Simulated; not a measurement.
Structure search for ZrPb2O5

Level of theory: DFT PBE, scalar-relativistic, plane waves, PAW. Settings: cutoff 420 eV, Γ-centred meshes spaced at most about 0.3 Å⁻¹, and about 0.25 Å⁻¹ or finer for metals (2π included), Gaussian smearing. No spin polarisation.

Energies over the elements count from the elements' standard structures at the same level (O₂ as a molecule), with no fitted energy shifts.

Temperature and zero-point effects are left out. The comparison covers the computed candidates alone. The k mesh leaves some 4 meV/atom of noise in the energy of each metallic cell. No dispersion correction is applied, so the spacing and binding between layers, chains or molecules are poorly described (Pmmn), and this can change margins and order among such cells. Spin–orbit coupling, which can matter for Pb, is left out. Kohn–Sham gaps at this level usually fall short of measured ones. The missing spin–orbit coupling can work the other way here.

Invented guesses were relaxed alike, and ends that match in structure were merged. ΔE counts from the first row. Coordination counts O atoms around Pb and Zr (those within 1.25 times the shortest such distance or 1.15 times the sum of covalent radii; a plus sign parts nearer from farther groups; a slash parts the counts of unlike sites).

```
#                         reached from  type and space group  atoms  Å³/atom    coordination  ΔE (meV/atom)  gap on mesh (eV)
1  a cell proposed by chemical analogy         Pmmn (No. 59)     16     17.3      Zr 8, Pb 4              0              2.36
2  a cell proposed by chemical analogy         Cmcm (No. 63)     16     17.2    Zr 6, Pb 4+2              8              0.00
3                 Tb2Mg5Ag type (R-3m)        R-3m (No. 166)      8     13.8    Zr 8, Pb 4+3             56              0.00
4                    NaLi5N2 type (Pm)            Pm (No. 6)      8     19.3  Zr 1+5, Pb 3/5             65              1.01
```

The lowest: Space group Pmmn (No. 59), orthorhombic, a = 3.399 Å, b = 12.972 Å, c = 6.295 Å. Zr has 8 O at 2.17–2.25 Å; around Pb lie 4 O at 2.28–2.48 Å; O on a site of symmetry m has 1 O at 1.49 Å, 2 Zr at 2.25 Å, 1 O at 2.75 Å and 2 O at 2.91 Å; around O on a site of symmetry mm2 lie 2 Zr at 2.18 Å, 2 Pb at 2.41 Å and 6 O at 2.75 Å; O on a second site of symmetry m has 1 Zr at 2.17 Å, 2 Pb at 2.28 Å, 1 Pb at 2.48 Å and 6 O at 2.75–2.93 Å. Its energy over the elements is −1.750 eV/atom. It lies below the elements, which doesn't yet make it stable against other compounds or structures. An observed structure of this formula, if there is one, may be missing.

Space group Pmmn:1 (No. 59). a = 3.399 Å, b = 12.972 Å, c = 6.295 Å, α = 90.00°, β = 90.00°, γ = 90.00°
```json
{"atom": "Zr", "site": "2b", "symmetry": "mm2", "x": "0.0000", "y": "0.5000", "z": "0.6324"}
{"atom": "Pb", "site": "4e", "symmetry": "m..", "x": "0.5000", "y": "0.3255", "z": "0.2833"}
{"atom": "O", "site": "4e", "symmetry": "m..", "x": "0.5000", "y": "0.4427", "z": "0.8359"}
{"atom": "O", "site": "2a", "symmetry": "mm2", "x": "0.5000", "y": "0.5000", "z": "0.4151"}
{"atom": "O", "site": "4e", "symmetry": "m..", "x": "0.0000", "y": "0.6586", "z": "0.5232"}
```

The second: Space group Cmcm (No. 63), orthorhombic, a = 4.147 Å, b = 11.734 Å, c = 11.302 Å. Zr is surrounded by 4 O at 2.05–2.13 Å and 2 O at 2.27 Å; around Pb lie 4 O at 2.23–2.31 Å and 2 O at 2.70–2.73 Å; O on a site of symmetry m is surrounded by 1 Zr at 2.05 Å and 2 Pb at 2.28–2.31 Å; O on a second site of symmetry m is surrounded by 2 Pb at 2.23 Å, 1 Zr at 2.27 Å and 1 Pb at 2.73 Å; 1 more site not described. Counting O atoms around Pb and Zr, the first has Zr 8, Pb 4 and the second has Zr 6, Pb 4+2. The first holds O–O pairs (shortest 1.49 Å, as in peroxide); in the second the shortest O–O distance is 2.87 Å. Cells relaxed within their symmetry can be saddle points. Some candidate types were left out of the draw beforehand, so a known form may be missing.
